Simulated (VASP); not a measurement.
Crystal: SrZrO3.

```
Sr Zr O
1.0
     4.09400    0.00000    0.00000
     0.00000    4.09400    0.00000
     0.00000    0.00000    4.25495
Sr Zr O
1 1 3
Direct
  0.00000 0.00000 0.00000
  0.50000 0.50000 0.50000
  0.50000 0.50000 0.00000
  0.50000 0.00000 0.50000
  0.00000 0.50000 0.50000
```

Measurements of this composition are mostly on another form, of space group No. 62.

Program: VASP 6.6.1. Alike in all runs: level PBEsol; potentials or basis VASP PAW PBE potentials, release 64 (Sr_sv, Zr_sv, O); cell as given; k mesh 7 × 7 × 7; cutoff (eV) 520; smearing gaussian 0.02 eV. Hardware: 1 thread of Intel(R) Xeon(R) Platinum 8488C (Sapphire Rapids), with other jobs on the host.

Q: Order these runs on this cell by their wall time, lowest first.
A. task electrostatic potential; spin off
B. task band structure; spin non-collinear, zero start, SOC
C. task band structure; spin off

A: A (50 s), C (120 s), B (580 s).
